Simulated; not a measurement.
The cell is MgBrI (Janus 1T monolayer); cell and atoms were relaxed with r2SCAN. The sheet's in-plane cell has a = 4.038 Å, b = 4.038 Å (γ = 120.0°), and its outermost atoms lie 3.15 Å apart along the normal. Mg is surrounded by 3 Br at 2.74 Å and 3 I at 2.90 Å; Br is surrounded by 3 Mg at 2.74 Å; I is surrounded by 3 Mg at 2.90 Å.

The questions ask for values computed with a PAW code on this geometry. (Calculated; non-magnetic; the phase may be known or hypothetical.)

Given (12×12×1 mesh): r2SCAN gives a direct gap of 4.35 eV at Γ.

(1) What does LDA give for the gap (12×12×1 mesh)?

(2) What does PBE give for the gap (12×12×1 mesh)?

(3) How does the gap change from r2SCAN to HSE06 (6×6×1)?

(4) Estimate the gap with PBE0 on 6×6×1.

(5) What do these levels agree on?

Answers

(1) The LDA gap is direct at Γ: 3.35 eV. The gap differs by -1.00 eV from r2SCAN's.

(2) With PBE the gap is 3.59 eV and direct, at Γ. The gap differs by -0.76 eV from r2SCAN's.

(3) With HSE06 the gap is 4.60 eV and direct, at Γ. The gap differs by +0.25 eV from r2SCAN's.

(4) PBE0 gives a direct gap of 5.29 eV at Γ. The gap differs by +0.94 eV from r2SCAN's.

(5) r2SCAN covers 76 % of the step from PBE to HSE06, while HSE06 needs about 12 times r2SCAN's rough cost (on a coarser mesh). All these functionals give a gap of the same kind, direct.

For some runs the program warns that the potential is rough where the density is thin, which bears on empty states near the vacuum.

Run but not listed, since they were read on a mesh alone, on too coarse a mesh, or into states of the vacuum: Hartree-Fock.

Cost: 9 timed runs behind this (inputs of 3 atoms) took 10 s to 5.8 min of wall time each (median 43 s), on 4 threads of Arm Neoverse N1. For example: LDA single point, 10 s; PBE band structure, 16 s; r2SCAN single point, 29 s; PBE relaxation, 43 s; PBE0 single point, 5.4 min; HSE06 single point, 5.8 min. This isn't a like-for-like benchmark. The hosts were shared, and the program was a development build.
